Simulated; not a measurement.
Method: DFT PBE, scalar-relativistic, plane waves, PAW. Settings: cutoff 420 eV, Γ-centred meshes spaced at most about 0.3 Å⁻¹, and about 0.25 Å⁻¹ or finer for metals (2π included), Gaussian smearing. No spin polarisation.

Formation energies are uncorrected and refer to the elements' standard structures at the same level. The references include crystalline Br.

These are static total energies at zero pressure. Larger cells and other orderings weren't all tried, so the list isn't exhaustive. These runs have no spin–orbit coupling, which can matter for Bi. The reference form of Br is held partly by dispersion forces, which this level lacks.

A search for Bi2Pd3Br gave 7 distinct relaxed structures. Coordination counts Bi or Pd atoms around Br (for each partner element, those within 1.25 times its shortest distance or 1.15 times the sum of covalent radii, where it is the nearest in units of that sum or under 1.3; the shortest distance is added where it is long for a bond). Cells relaxed within their symmetry can be saddle points.

Question: Which structure of Bi2Pd3Br came out lowest?

Answer: The one with space group Cm (No. 8), reached from: a relaxed cell, shaken at random and relaxed again. It has a = 20.124 Å, b = 3.712 Å, c = 7.555 Å, β = 92.1°, 23.5 Å³/atom, no gap on the mesh. Bi on its first site has 8 Pd at 2.87–3.07 Å; Bi on its second site has 4 Pd at 2.80–2.81 Å, 2 Pd at 3.07 Å and 1 Bi at 3.20 Å; Pd on its first site has 3 Pd at 2.86–2.90 Å and 6 Bi at 2.91–3.02 Å; Br on its first site is surrounded by 1 Pd at 2.52 Å, 2 Pd at 2.73 Å, 1 Bi at 3.38 Å, 4 Br at 3.71–3.79 Å and 1 Bi at 3.77 Å; 8 more sites not described. Its energy over the elements is −0.21 eV/atom. It lies below the elements, which doesn't yet make it stable against other compounds or structures. An observed structure of this formula, if there is one, may be missing.

```xyz
12
Lattice="10.0621 -1.8558 0.0000 10.0621 1.8558 0.0000 -0.2823 0.0000 7.5497" Properties=species:S:1:pos:R:3 pbc="T T T"
Bi    8.9115    0.0000    5.8884
Bi    9.1743    0.0000    2.2658
Bi   12.5771    0.0000    5.4684
Bi   12.2996    0.0000    1.5636
Pd    0.7528    0.0000    7.0806
Pd    0.6100    0.0000    4.1926
Pd    3.4076    0.0000    3.3203
Pd    3.8225    0.0000    0.1679
Pd   17.9410    0.0000    3.9064
Pd   18.3749    0.0000    0.3407
Br   15.4376    0.0000    3.6605
Br   15.5422    0.0000    7.4428
```

Question: How much higher is the P4/mmm structure with 21.4 Å³/atom and coordination Br 10 from 3.1 Å (reached from: Pr3MgAl2 type (P4/mmm))?

Answer: 74 meV/atom. It has no gap on its mesh.

Question: How much higher is the R3m structure with 23.7 Å³/atom and coordination Br 3 (reached from: random cell)?

Answer: 116 meV/atom. It has no gap on its mesh.

Some types were kept out of the candidates beforehand, so the set may lack a known form.
